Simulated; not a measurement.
input.yaml

```yaml
crystal:
  lattice:
    - [5.239901127, 0.0, 0.0]
    - [-2.6199505635, 4.5378874893, 0.0]
    - [0.0, 0.0, 3.2601665891]
  atoms:
    - { symbol: Zr, position: [1.0, 1.0, 0.0] }
    - { symbol: Zr, position: [0.3333333333, 0.6666666667, 0.5] }
    - { symbol: Zr, position: [0.6666666667, 0.3333333333, 0.5] }
hamiltonian:
  xc: blyp
  pseudopotentials:
    kind: paw
    paw:
      Zr: "pseudopotentials/Zr.paw"
basis:
  ecutwfc: 420
  fft_grid_basis: typed
kpoints:
  mp_grid: { grid: [10, 10, 13], shift: [0, 0, 0] }
magnetization:
  spin_polarized: false
scf:
  occupations: { method: fermi_dirac, width: 0.1 }
output:
  stress: true
```

Output

```
Engine: dft, aarch64-unknown-linux-gnu
Pseudopotentials: kind: paw
Pseudopotential: Zr, paw, valence charge 12, recommended cutoff 420 eV (normal) 
Functional definition: BLYP
  parameter beta = 0.0042
  parameter a = 0.04918
  parameter b = 0.132
  parameter c = 0.2533
  parameter d = 0.349
  exchange = b88_x(beta = beta)
  correlation = lyp_c(a = a, b = b, c = c, d = d)
Crystal: 3 atoms, lattice volume = 77.521 Å³
Basis set: ecut = 420 eV, 1541 PW (Γ), exchange–correlation on 72×72×48 points (8 copies of the dense FFT grid, shifted against one another)
Bands: 22, of which v1, the nominal top of the filled ones, is band 18 counted from 1 (17 counted from 0)
Symmetry: 24 space group operations
Space group: P6/mmm (ITA 191), of the structure as read, at distance tolerance 4.3e-5 Å
k-points: 98 of 1300
Non-local potential: Zr, projectors of the file, l = 0: 3, l = 1: 2, l = 2: 2, l = 3: 2
PAW form: soft (Blöchl's): semilocal exchange-correlation on the pseudo side does not see the compensation charge
PAW frozen core: Zr, regenerated for the run's functional, and the local potential with it (the file was generated under x = pbe(κ = 0.804, μ = 0.2195149727645171), c = pbe(β = 0.06672455060314922))
PAW one-centre angular grid: Zr, 590 points (default); XC on 64 Gauss nodes
Initial density: superposition of atomic densities (neutral atoms: chi_scale 0, normalization atom), corrected by the library's trained network
Initial wavefunctions: pseudopotential atomic-orbital guess
Functional: x = b88, c = lyp
SCF iter   1: F=—  HF=-12589.437153 eV  |F-HF|=—  |Δ(HF+E_count)|=         —  Δρ=1.11e-2  dr2=2.56e-1  ethr=1.77e-3  ⟨swp⟩=4.0  Hψ=7711  notcnv=0
SCF iter   2: F=—  HF=-12589.408575 eV  |F-HF|=—  |Δ(HF+E_count)|=   2.86e-2  Δρ=5.39e-3  dr2=5.05e-2  ethr=7.12e-4  ⟨swp⟩=1.0  Hψ=2946  notcnv=0
SCF iter   3: F=—  HF=-12589.401730 eV  |F-HF|=—  |Δ(HF+E_count)|=   6.84e-3  Δρ=1.18e-3  dr2=1.49e-3  ethr=1.40e-4  ⟨swp⟩=2.0  Hψ=2840  notcnv=0
SCF iter   4: F=—  HF=-12589.401902 eV  |F-HF|=—  |Δ(HF+E_count)|=   1.72e-4  Δρ=2.52e-4  dr2=6.49e-5  ethr=4.13e-6  ⟨swp⟩=2.8  Hψ=3752  notcnv=0
SCF iter   5: F=—  HF=-12589.401916 eV  |F-HF|=—  |Δ(HF+E_count)|=   1.36e-5  Δρ=4.91e-5  dr2=2.03e-6  ethr=1.80e-7  ⟨swp⟩=2.1  Hψ=3095  notcnv=0
SCF iter   6: F=—  HF=-12589.401917 eV  |F-HF|=—  |Δ(HF+E_count)|=   6.58e-7  Δρ=1.31e-5  dr2=1.43e-7  ethr=5.63e-9  ⟨swp⟩=2.0  Hψ=3693  notcnv=0
SCF iter   7: F=-12589.401917 eV  HF=-12589.401917 eV  |F-HF|=5.56e-9  |Δ(HF+E_count)|=   8.45e-8  Δρ=3.57e-6  dr2=9.91e-9  ethr=2.78e-10  ⟨swp⟩=4.0  Hψ=6574  notcnv=0
SCF 1 converged in 7 iterations: F = -12589.401917 eV  dr2 = 9.91e-9
SCF converged after 7 iterations
Free energy (F): -12589.401917 eV
Harris-Foulkes:  -12589.401917 eV  (|F-HF|=5.56e-9)
Internal energy: -12589.283836 eV  (E = F + TS)
E sigma→0 (E₀):  -12589.342876 eV
Entropy (-TS):   -0.118081 eV (-39.360 meV/atom)
Fermi energy:    12.736155 eV
--- Per-component energies (eV) ---
  E_band       = -337.865919
  E_kinetic    = 992.009694
  E_local      = -2043.625419  (includes V_loc(G=0)·N_el)
  E_nonlocal   = 242.393099
  E_hartree    = 634.895848
  E_xc         = -473.355412
  E_vxc        = -557.417413  (∫ρ·V_xc dr)
  E_paw        = -8908.934923  (= ΣΔE_a)
  E_vpaw       = -241.019630  (= ΣTr[D̂ρ^β])
  E_aug_tail   = 0.000080  (compensation charges beyond the density's cutoff)
  E_ewald      = -3032.909495
  E_core_change = 0.242693  (= ΣΔE_core)
  E_smearing   = -0.118081  (= −TS)
  E_closure    = 0.000000  (closes the sum)
  Σ components = -12589.401917   (vs F -12589.401917, Δ=0.00e0)
--- Stress (GPa, compression-positive) ---
       -5.945031      -0.000000       0.000000
       -0.000000      -5.945031       0.000000
        0.000000       0.000000      -6.003152
  P = ⅓ Tr σ = -5.9644 GPa (-59.644 kbar)
```

The BLYP equation of state behind this (3 atoms in its input) needed 4.1 s of wall time on 2 threads (processor not recorded). The program was a development build.
